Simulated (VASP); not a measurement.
**Results of a VASP single-point calculation on BP (strained wurtzite)**

POSCAR

```
B  P
 1.0000000000000000
     3.1748589795614675    0.0000000000000000    0.0000000000000000
    -1.5874294897807337    2.7495085297333706    0.0000000000000000
     0.0000000000000000    0.0000000000000000    5.2977210319000001
 B   P
   2   2
Cartesian
  0.0000000000000001  1.8330056864889137  0.0033923152710528
  1.5874294897807337  0.9165028432444569  2.6522528312210523
  0.0000000000000001  1.8330056864889137  1.9832530716914472
  1.5874294897807337  0.9165028432444569  4.6321135876414479
```

```
gap between bands v and c : 1.15 eV
least direct gap          : 2.97 eV
```

Band v is the last that the valence electrons fill when counted band by band, and c is the next. Levels in eV from the top of v:

| point | v−1 | v | c | c+1 |
| --- | --- | --- | --- | --- |
| Γ | 0.00 | 0.00 | 2.97 | 2.97 |
| M | -4.47 | -2.23 | 1.41 | 4.03 |
| K | -5.32 | -5.14 | 1.15 | 7.85 |
| A | -1.36 | -1.36 | 4.14 | 4.14 |
| L | -3.60 | -3.60 | 2.43 | 2.43 |
| H | -3.10 | -3.10 | 3.40 | 3.40 |

Problem. Which of these levels of theory gave these results?
A. HSE06
B. r²SCAN
C. PBE with spin–orbit coupling
D. PBE
E. PBEsol
F. PBE0
G. LDA

Solution. B.

The INCAR was:

```
ISIF = 2
NELM = 120
EDIFF = 1E-7
LREAL = .FALSE.
PREC = Accurate
ALGO = Normal
LASPH = .TRUE.
LWAVE = .FALSE.
ENCUT = 520
METAGGA = R2SCAN
ISMEAR = 0
SIGMA = 0.01
IBRION = -1
LCHARG = .FALSE.
NSW = 0
NBANDS = 16
```

Cost: the r2SCAN single point behind this (4 atoms in its input) took 2.5 min of wall time on one MPI rank of Intel Xeon Platinum 8488C. Launch command: `mpirun -np 1 vasp_std`. The host was shared, so the time is rough.
